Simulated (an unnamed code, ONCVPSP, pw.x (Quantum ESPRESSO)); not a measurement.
Equation-of-state test of one ONCV potential (Ta)

* Element: Ta
* Generator: ONCVPSP 4.0.1.1 (patched build)
* Type: optimised norm-conserving Vanderbilt (ONCV)
* Functional: PBE
* Relativity: scalar-relativistic
* Frozen core: [Xe] 4f14
* Valence charge: 5
* Reference configuration: 5d3 6s1.75 6p0.25
* Partial waves: 6s: rc 3.00 bohr, ncon 4, nbas 7, qcut 2.3 1/bohr, 3 projectors, debl 1.4 Ha; 6p: rc 2.95 bohr, ncon 3, nbas 6, qcut 2.4 1/bohr, 3 projectors, debl 2.7 Ha; 5d: rc 3.00 bohr, ncon 3, nbas 7, qcut 4.9 1/bohr, 2 projectors, debl 3.5 Ha
* Local potential: polynomial inside 2.90 bohr (lpopt 5, dvloc0 0 Ha)
* Core correction: polynomial model core, fcfact 0.15

Atomic tests: cutoffs needed: 8.5 Ha and 11 Ha (the cutoffs (Ha) at which the residual kinetic energy of the hardest occupied pseudo-wave falls to 1 and 0.1 mHa per electron) The cutoffs count occupied waves only; projector 3 of the p channel, the hardest unoccupied one, needs 27 Ha at the loose tolerance.; ghost test: no bound ghost flagged; GHOST(+) flagged for s at 104.1 eV, p at 169.3 eV; largest excitation error: -34 meV (all-electron minus pseudo) for 5d3 6s0 6p0, out of 4 test configurations.

Crystal test: fcc Ta in pw.x 7.5, no spin, 13³ k-points, Fermi–Dirac smearing 0.01 Ry, cutoffs 50/200 Ry. The reference is all-electron LAPW (unnamed code) with the same functional, mesh and smearing; V0 and B0 come from Birch–Murnaghan fits to the pressures at five volumes. Errors are pseudo minus all-electron; Δ is the rms difference of the E(V) curves that follow from these fits, minima aligned, over ±6 % about the mean V0. Mesh and smearing are coarse, so the numbers serve the comparison and aren't converged zero-temperature values; the lattice is a test structure that the element need not adopt.

All-electron: a0 = 4.224 Å (V0 = 18.84 Å³/atom), B0 = 188.4 GPa.

Question: How far does the potential miss the all-electron equation of state?

Answer: mean pressure error (GPa): -0.01; a0 (Å): 4.224; a0 error (%): -0.00; B0 error (%): -2.5; Δ (meV/atom): 0.5. The largest radius (3.00 bohr) exceeds half the bond length (2.83 bohr), so the spheres overlap, which is one possible source of error among others.

| V (Å³/atom) | P all-electron (GPa) | P pseudo (GPa) |
| --- | --- | --- |
| 17.984 | 9.60 | 9.33 |
| 18.458 | 4.06 | 3.95 |
| 18.931 | -0.85 | -0.84 |
| 19.404 | -5.22 | -5.11 |
| 19.878 | -9.10 | -8.90 |

Question: At the middle volume, how do free energy and pressure move when the wave cutoff is lowered (ecutrho kept at four times it)?

Answer:

| cutoff (Ry) | shift of F (meV/atom) | shift of P (GPa) |
| --- | --- | --- |
| 22 | +4.4 | -0.19 |
| 30 | +0.5 | -0.01 |
| 40 | +0.0 | -0.01 |

The run at the middle volume (84 k-points, 6 iterations) took about 9.2 s on one core of a shared host (Neoverse-N1, 64 threads, 124 GiB, load 60).
